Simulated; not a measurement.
Is this Al₃Cu structure a true minimum?

It was reached by relaxing an invented guess, and it needn't be the stable form of this composition.

The calculation used an electronic-structure code, DFT PBE, scalar-relativistic, plane waves, PAW. Plane waves to 420 eV, a k mesh through Γ of 10×10×18 on the computed 4-atom cell and Gaussian smearing (0.10 eV); no spin polarisation.

The cell below (4 atoms, space group Cmmm (No. 65)) is relaxed within its symmetry.

```
Al Cu
1.0
     2.74003   -3.89508    0.00000
     2.74003    3.89508    0.00000
     0.00000    0.00000    2.83370
Al Cu
3 1
Direct
  0.00000 0.00000 0.00000
  0.00000 0.50000 0.50000
  0.50000 0.00000 0.50000
  0.50000 0.50000 0.00000
```

For the test a repeat of it with 8 atoms (edges 4.76, 4.76, 5.67 Å) was strained at random (σ = 1.5 % a component), the atoms were moved at random (σ = 0.15 Å), and all was relaxed again on a coarse 6×6×4 mesh (in the run’s order of axes) with 0.20 eV smearing, with no symmetry imposed.

Task: Does it come back?

Result: It returns, within 1 meV/atom of the unmoved cell on that mesh and with the same symmetry when read at 0.1 Å. So it is stable against the distortions that fit this cell and that this random move excites. Modes that don't fit the cell aren't tested.

Wall time of the runs, where recorded: PBE single point (8 atoms), 22 s; PBE cell relaxation (2 runs, 4 to 8 atoms), 8.2 to 8.3 min each. They ran on one thread of Intel Xeon at 2.5 GHz (Skylake/Cascade Lake). The times give a sense of scale, and aren't a controlled comparison. The hosts were shared, so the times are rough. The program was a development build.
